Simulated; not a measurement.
The calculation used DFT PBE, scalar-relativistic, plane waves, PAW. All cells share a 420 eV cutoff and Γ-centred k meshes spaced at most about 0.3 Å⁻¹ (about 0.25 or finer for metals, 2π included). No spin polarisation.

Each guess is relaxed in cell and atoms at zero pressure, on a coarse mesh first where it starts far from rest and then on a converged one. The steps can't lower the symmetry of the start, but it can rise. Energies are static (0 K, no zero-point motion).

Two unrelaxed guesses for LuSi2Ge3:

A.

```cif
data_structure
_symmetry_space_group_name_H-M 'P6/mmm'
_symmetry_Int_Tables_number 191
_cell_length_a 4.3288
_cell_length_b 4.3288
_cell_length_c 7.1226
_cell_angle_alpha 90.000
_cell_angle_beta 90.000
_cell_angle_gamma 120.000
_cell_volume 115.59
loop_
_atom_site_label
_atom_site_type_symbol
_atom_site_symmetry_multiplicity
_atom_site_Wyckoff_symbol
_atom_site_fract_x
_atom_site_fract_y
_atom_site_fract_z
_atom_site_occupancy
Lu1 Lu 1 b 0.00000 0.00000 0.50000 1
Si1 Si 2 e 0.00000 0.00000 0.14777 1
Ge1 Ge 3 g 0.50000 0.00000 0.50000 1
```

B.

```cif
data_structure
_symmetry_space_group_name_H-M 'P6/mmm'
_symmetry_Int_Tables_number 191
_cell_length_a 6.2385
_cell_length_b 6.2385
_cell_length_c 3.2818
_cell_angle_alpha 90.000
_cell_angle_beta 90.000
_cell_angle_gamma 120.000
_cell_volume 110.61
loop_
_atom_site_label
_atom_site_type_symbol
_atom_site_symmetry_multiplicity
_atom_site_Wyckoff_symbol
_atom_site_fract_x
_atom_site_fract_y
_atom_site_fract_z
_atom_site_occupancy
Lu1 Lu 1 b 0.00000 0.00000 0.50000 1
Si1 Si 2 d 0.33333 0.66667 0.50000 1
Ge1 Ge 3 f 0.50000 0.50000 0.00000 1
```

Question: Where do they end, and which end is lower?

Answer: B ends lower, by 0.40 eV/atom. A: P6/mmm at 19.3 Å³/atom → P6/mmm at 34.1 Å³/atom; B: P6/mmm at 18.4 Å³/atom → P6/mmm at 19.7 Å³/atom. The shortest distance is 2.19 Å (Si–Si) in the end of A and 2.69 Å (Si–Ge) in the end of B. The end of A holds Si–Si pairs (shortest 2.19 Å); in the end of B the shortest Si–Si distance is 3.26 Å. End of A. Conventional cell: a = 5.612 Å, c = 7.510 Å. Lu is surrounded by 2 Si at 2.66 Å and 6 Ge at 2.81 Å; around Si lie 1 Si at 2.19 Å and 1 Lu at 2.66 Å; Ge has 2 Lu at 2.81 Å and 4 Ge at 2.81 Å. End of B. Conventional cell: a = 5.645 Å, c = 4.282 Å. Lu has 6 Si at 3.26 Å and 12 Ge at 3.54 Å; around Si lie 6 Ge at 2.69 Å, 3 Lu at 3.26 Å and 3 Si at 3.26 Å; Ge is surrounded by 4 Si at 2.69 Å, 4 Ge at 2.82 Å and 4 Lu at 3.54 Å.

Ends held by symmetry can be saddle points. Neither end is the lowest form computed: that has space group R32 (No. 155) and lies 109 meV/atom below the better end. Even the lowest of the cells shown lies +0.23 eV/atom against the elements. Some candidate types were left out of the draw beforehand, so a known form may be missing.
